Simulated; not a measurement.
## What a change of settings does to a run on CuO

The cell was built from the CsCl type and relaxed in the same program; it needn't be a known or the stable phase. The listed cell was then made from it by scaling, straining or moving an atom.

First run: DFT, PBE, PAW with the program's default frozen-core files, scalar-relativistic.

Command: `dft run input.yaml --threads 1 --pin off --max-ram 2048MiB --backend cpu --events-out ev --progress --plain --runs-dir out` The run took 5.7 s on 1 thread of Arm Neoverse V2, on a shared host, peak memory 0.38 GiB.

```yaml
crystal:
  lattice:
    - [2.6368332336, 0.0, 0.0]
    - [0.0, 2.6368332336, 0.0]
    - [0.0, 0.0, 2.6368332336]
  atoms:
    - { symbol: Cu, position: [0.0758485586, 0.0, 0.0] }
    - { symbol: O, position: [0.5, 0.5, 0.5] }
kpoints:
  mp_grid: { grid: [12, 12, 12] }
scf:
  occupations: { method: fermi_dirac, width: 0.08 }
hamiltonian:
  xc: pbe
  pseudopotentials: { kind: paw }
output:
  forces: true
  stress: true
  eigenvalues: true
  efg: { contact_densities: true }
```

Result: converged; pressure 2.57 GPa; largest force 0.011 eV/Å; 6 SCF iterations.

The input is then changed:

```diff
@@ -5,10 +5,11 @@
     - [0.0, 0.0, 2.6368332336]
   atoms:
-    - { symbol: Cu, position: [0.0758485586, 0.0, 0.0] }
-    - { symbol: O, position: [0.5, 0.5, 0.5] }
+    - { symbol: Cu, position: [0.0758485586, 0.0, 0.0], spin: 0.2 }
+    - { symbol: O, position: [0.5, 0.5, 0.5], spin: 0.2 }
 kpoints:
   mp_grid: { grid: [12, 12, 12] }
 scf:
-  occupations: { method: fermi_dirac, width: 0.08 }
+  occupations: { method: methfessel_paxton, width: 0.001 }
+  initial_density: { chi_scale: 0.0 }
 hamiltonian:
   xc: pbe
@@ -19,3 +20,5 @@
   eigenvalues: true
   efg: { contact_densities: true }
+magnetization:
+  spin_polarized: true
```

**Question.** What does the second run give?

**Answer.** It converged; pressure 4.15 GPa; largest force 0.117 eV/Å; moment 1.00 μB; 17 SCF iterations.

The results part of its log:

```
SCF 1 converged in 17 iterations: F = -7190.051792 eV  dr2 = 1.11e-8
  greatest PAW one-centre occupation: 1.000 electrons in one spin orbital (limit 2), on the Cu atom at site 0 (counted from 0), in its partial waves of l = 0
this state was not tested for a lower state beside it, because cold or Methfessel-Paxton smearing, or corrected tetrahedra, fill the levels in a way that the test cannot read (fill_not_monotonic; see scf.lower_state_search)
SCF converged after 17 iterations
Magnetization: 1.0000 μB (13.0000 up, 12.0000 down)
Absolute magnetization: 1.0870 μB (∫|ρ↑−ρ↓|, with the PAW one-centre terms)
Spin contamination: 0.0039 ħ² per cell (⟨S²⟩ above its minimum at these occupations)
Per-site moments (μB) at R_I (Å): [(0.4884150164208369, 0.8968721883440983), (0.5393221043289945, 0.8968721883440983)]
Free energy (F): -7190.051792 eV
Harris-Foulkes:  -7190.051792 eV  (|F-HF|=1.06e-8)
Internal energy: -7190.051792 eV  (E = F + TS)
E sigma→0 (E₀):  -7190.051792 eV
Entropy (-TS):   0.000000 eV (0.000 meV/atom)
Fermi energy:    13.617119 eV
--- Per-component energies (eV) ---
  E_band       = -378.756445
  E_kinetic    = 470.497854
  E_local      = -4512.137246  (includes V_loc(G=0)·N_el)
  E_nonlocal   = 445.637725
  E_hartree    = 1959.650337
  E_xc         = -161.184368
  E_vxc        = -206.906609  (∫ρ·V_xc dr)
  E_paw        = -1825.014231  (= ΣΔE_a)
  E_vpaw       = -495.158018  (= ΣTr[D̂ρ^β])
  E_aug_tail   = 0.002471  (compensation charges beyond the density's cutoff)
  E_ewald      = -3567.504334
  E_smearing   = 0.000000  (= −TS)
  E_closure    = -0.000000  (closes the sum)
  Σ components = -7190.051792   (vs F -7190.051792, Δ=0.00e0)
--- Forces (eV/Å), atoms counted from 1 ---
  atom   1  Cu     0.11659729    -0.00000000     0.00000000
  atom   2  O     -0.11659303    -0.00000000     0.00000000
  max |Σ_I F_I| component: 4.26e-6 eV/Å
--- Stress (GPa, compression-positive) ---
        3.954787       0.000000       0.000000
        0.000000       4.245256       0.000000
        0.000000       0.000000       4.245256
  P = ⅓ Tr σ = 4.1484 GPa (41.484 kbar)
--- PAW observables at the nuclei: V_zz in 10²¹ V/m², potentials from the cell's mean, atoms counted from 1 ---
  atom   1  Cu V_zz =    -1.121554   η = 0.0000   by run symmetry: allowed
            electrostatic potential = -3759.219907 V   contact ρ = 147540.628636 e/Å³   contact ρ_s (e/Å³): all electrons -2.453501, valence -0.845991
  atom   2  O  V_zz =    -0.520632   η = 0.0000   by run symmetry: allowed
            electrostatic potential = -627.332053 V   contact ρ = 2162.635668 e/Å³   contact ρ_s (e/Å³): all electrons +0.093756, valence +0.947466
--- Band table (eV; the first three rows and the last of 392) ---
  k-point 0 ↑: bands = ["-98.7852", "-56.1829", "-56.1829", "-56.0752", "-6.1905", "9.8300", "10.1959", "10.9200", "10.9200", "11.5891", "11.7622", "11.9664", "11.9664", "14.0770", "28.6010", "29.1825", "32.9598"]
  k-point 1 ↑: bands = ["-98.7850", "-56.1855", "-56.1827", "-56.0750", "-6.1248", "9.7172", "10.0019", "10.7417", "10.8477", "11.4169", "11.6411", "12.1228", "12.2293", "14.5843", "28.4262", "28.8931", "32.8581"]
  k-point 2 ↑: bands = ["-98.7845", "-56.1927", "-56.1821", "-56.0744", "-5.9385", "8.7945", "9.9809", "10.4213", "10.9940", "11.0453", "11.6869", "12.4807", "12.5646", "15.5745", "27.2043", "29.0688", "32.5536"]
  k-point 195 ↓: bands = ["-98.1416", "-55.5749", "-55.5749", "-55.5377", "-2.5813", "7.9601", "7.9601", "8.0832", "12.6103", "12.6777", "14.1197", "14.1197", "14.3190", "20.5236", "20.7596", "20.7596", "26.3721"]
```
